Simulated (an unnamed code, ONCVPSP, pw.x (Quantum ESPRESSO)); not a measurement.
# Zr: does the ONCV potential hold in the solid?

ONCVPSP 4.0.1.1 (patched build) input, shortened (lines: element, Z, core and valence counts, functional; n l f; lmax; l rc ep ncon nbas qcut; lloc lpopt rc5 dvloc0; l nproj debl; icmod fcfact rcfact), PBE, scalar-relativistic:

```
  Zr 40.00    6    4        4      upf
    1    0    2.00
    2    0    2.00
    2    1    6.00
    3    0    2.00
    3    1    6.00
    3    2   10.00
    4    0    2.00
    4    1    6.00
    4    2    2.00
    5    0    2.00
    3
    0    2.05    0.00    4    9    4.40
    1    1.45    0.00    3    6    6.20
    2    3.05    0.00    4    9    4.50
    3    2.90    0.15    3    6    4.40
    4    3    1.35    0.00
    0    3    2.00
    1    2    4.00
    2    1    0.90
    3    1    1.20
    3    2.75    1.30
```

Atomic tests: cutoffs needed: 17 Ha and 50 Ha (the cutoffs (Ha) at which the residual kinetic energy of the hardest occupied pseudo-wave falls to 1 and 0.1 mHa per electron); ghost test: no bound ghost flagged; GHOST(+) flagged for s at 257.6 eV, d at 527.1 eV; configuration tests: 1 of 4 tests not solved or not reliable.

Crystal test: bcc Zr in pw.x 7.5, no spin, 13³ k-points, Fermi–Dirac smearing 0.01 Ry, cutoffs 120/480 Ry. The reference is all-electron LAPW (unnamed code) with the same functional, mesh and smearing; V0 and B0 come from Birch–Murnaghan fits to the pressures at five volumes. Errors are pseudo minus all-electron; Δ is the rms difference of the E(V) curves that follow from these fits, minima aligned, over ±6 % about the mean V0. Mesh and smearing are coarse, so the numbers serve the comparison and aren't converged zero-temperature values; the lattice is a test structure that the element need not adopt.

| V (Å³/atom) | P all-electron (GPa) | P pseudo (GPa) |
| --- | --- | --- |
| 21.920 | 4.41 | 4.85 |
| 22.497 | 1.91 | 2.38 |
| 23.074 | -0.34 | 0.15 |
| 23.651 | -2.37 | -1.86 |
| 24.228 | -4.19 | -3.67 |

All-electron: a0 = 3.582 Å (V0 = 22.98 Å³/atom), B0 = 86.4 GPa.

Pseudopotential: mean pressure error (GPa): +0.48; a0 (Å): 3.589; a0 error (%): +0.19; B0 error (%): -2.7; Δ (meV/atom): 2.4. Atomic configuration tests: 1 of 4 tests not solved or not reliable.

Problem. At the middle volume, how do free energy and pressure move when the wave cutoff is lowered (ecutrho kept at four times it)?

Solution.

| cutoff (Ry) | shift of F (meV/atom) | shift of P (GPa) |
| --- | --- | --- |
| 54 | +46.0 | -0.20 |
| 72 | +26.1 | -0.00 |
| 96 | +15.6 | -0.35 |

The run at the middle volume (84 k-points, 7 iterations) took about 2 min on one core of a shared host (Neoverse-N1, 64 threads, 124 GiB, load 50).
